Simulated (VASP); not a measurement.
# Tl (Pm-3m) in VASP: notebook, part 2 of 2

VASP 6.6.1.

**3. Electric field gradients, PBE**

Input file INCAR:

```
PREC = Accurate
ENCUT = 520
EDIFF = 1E-8
ISMEAR = -1
SIGMA = 0.08
LREAL = F
LASPH = T
NELM = 100
ALGO = Normal
ISIF = 2
LWAVE = F
LCHARG = F
GGA = PE
LEFG = T
NBANDS = 12
```

Input file KPOINTS:

```
regular mesh
0
Gamma
  13 13 13
```

Input file POSCAR:

```
Tl
1.0
    3.2510082846      0.0000000000      0.0000000000
    0.0000000000      3.2510082846      0.0000000000
    0.0000000000      0.0000000000      3.2510082846
Tl
1
Direct
    0.0000000000      0.0000000000      0.0000000000
```

Potentials or basis: VASP PAW PBE potentials, release 64 (Tl_d).

Started as:

```console
$ cat potpaw_PBE.64/Tl_d/POTCAR > POTCAR
$ mpirun -np 1 vasp_std > vasp.out
```

OUTCAR:

```text
PREC = Accurate
   ENCUT = 520
   EDIFF = 1E-8
   ISMEAR = -1
   LREAL = F
   LASPH = T
   NELM = 100
   ISIF = 2
   GGA = PE

 ion  position               nearest neighbor table
   1  0.000  0.000  0.000-

  LATTYP: Found a simple cubic cell.
 ALAT       =     3.2510082846

  Lattice vectors:

 A1 = (   3.2510082846,   0.0000000000,   0.0000000000)
 A2 = (   0.0000000000,   3.2510082846,   0.0000000000)
 A3 = (   0.0000000000,   0.0000000000,   3.2510082846)

Analysis of symmetry for initial positions (statically):
=====================================================================
 Subroutine PRICEL returns:
 Original cell was already a primitive cell.

 Routine SETGRP: Setting up the symmetry group for a
 simple cubic supercell.

 Subroutine GETGRP returns: Found 48 space group operations
 (whereof 48 operations were pure point group operations)
 out of a pool of 48 trial point group operations.

The static configuration has the point symmetry O_h .

Analysis of symmetry for dynamics (positions and initial velocities):
=====================================================================
 Subroutine PRICEL returns:
 Original cell was already a primitive cell.

 Routine SETGRP: Setting up the symmetry group for a
 simple cubic supercell.

 Subroutine GETGRP returns: Found 48 space group operations
 (whereof 48 operations were pure point group operations)
 out of a pool of 48 trial point group operations.

The dynamic configuration has the point symmetry O_h .

 Subroutine INISYM returns: Found 48 space group operations
 (whereof 48 operations are pure point group operations),
 and found     1 'primitive' translations
[... 160 lines left out ...]
     11      15.6969      0.00000
     12      15.6969      0.00000
[... 331 lines left out ...]
 k-point    24 :       0.3846    0.3077    0.0000
  band No.  band energies     occupation
      1      -6.9761      2.00000
      2      -6.8154      2.00000
      3      -6.5370      2.00000
      4      -6.4849      2.00000
      5      -6.3826      2.00000
      6      -0.9523      2.00000
      7       4.6483      1.95654
      8       6.7633      0.00000
      9      12.0756      0.00000
     10      15.0764      0.00000
     11      17.1580      0.00000
     12      19.3148      0.00000

 [... further k-points ...]

------------------------ aborting loop because EDIFF is reached ----------------------------------------

  FORCE on cell =-STRESS in cart. coord.  units (eV):
  Direction    XX          YY          ZZ          XY          YZ          ZX
  --------------------------------------------------------------------------------------
  -------------------------------------------------------------------------------------
  Total       -0.0080407     -0.0080407     -0.0080407      0.0000000     -0.0000000      0.0000000
  in kB       -0.3749291     -0.3749291     -0.3749291      0.0000000     -0.0000000      0.0000000
  external PRESSURE =      -0.3749291 kB  Pullay stress =       0.0000000 kB

 VOLUME and BASIS-vectors are now :
 -----------------------------------------------------------------------------
  energy-cutoff  :      520.00
  volume of cell :       34.36
      direct lattice vectors                 reciprocal lattice vectors
     3.251008285  0.000000000  0.000000000     0.307596878  0.000000000  0.000000000
     0.000000000  3.251008285  0.000000000     0.000000000  0.307596878  0.000000000
     0.000000000  0.000000000  3.251008285     0.000000000  0.000000000  0.307596878

 POSITION                                       TOTAL-FORCE (eV/Angst)
 -----------------------------------------------------------------------------------
      0.00000      0.00000      0.00000         0.000000      0.000000      0.000000
 -----------------------------------------------------------------------------------
    total drift:                                0.000000      0.000000      0.000000

  FREE ENERGIE OF THE ION-ELECTRON SYSTEM (eV)
  ---------------------------------------------------
  free  energy   TOTEN  =        -2.0959034725 eV

  energy  without entropy=       -2.0807368230  energy(sigma->0) =       -2.08832015

 Electric field gradients (V/A^2)
---------------------------------------------------------------------
 ion       V_xx      V_yy      V_zz      V_xy      V_xz      V_yz
---------------------------------------------------------------------
   1      -0.000    -0.000    -0.000    -0.000     0.000     0.000
---------------------------------------------------------------------

 Electric field gradients after diagonalization (V/A^2)
 (convention: |V_zz| > |V_xx| > |V_yy|)
----------------------------------------------------------------------
 ion       V_xx      V_yy      V_zz     asymmetry (V_yy - V_xx)/ V_zz
----------------------------------------------------------------------
   1      -0.000    -0.000    -0.000      -0.095
----------------------------------------------------------------------

           NMR quadrupolar parameters

 Cq : quadrupolar parameter    Cq=e*Q*V_zz/h
 eta: asymmetry parameters     (V_yy - V_xx)/ V_zz
 Q  : nuclear electric quadrupole moment in mb (millibarn)
----------------------------------------------------------------------
 ion       Cq(MHz)       eta       Q (mb)
----------------------------------------------------------------------
   1      -0.000      -0.095       1.000
----------------------------------------------------------------------
```

Wall time 11 s (1 thread of Intel Xeon Platinum 8488C (Sapphire Rapids), shared host); peak memory 0.15 GiB.

What came out:

```yaml
Free_energy: -2.0959 eV
Pressure: 0.0 GPa
Band_gap_on_the_k_mesh: none (metal or under the smearing width)
```

Electric field gradients, principal values (V/Å²):
```csv
atom,Vxx,Vyy,Vzz
1 Tl,0.000,0.000,0.000
```

Spin-orbit coupling is left out, which matters for the levels of Tl.
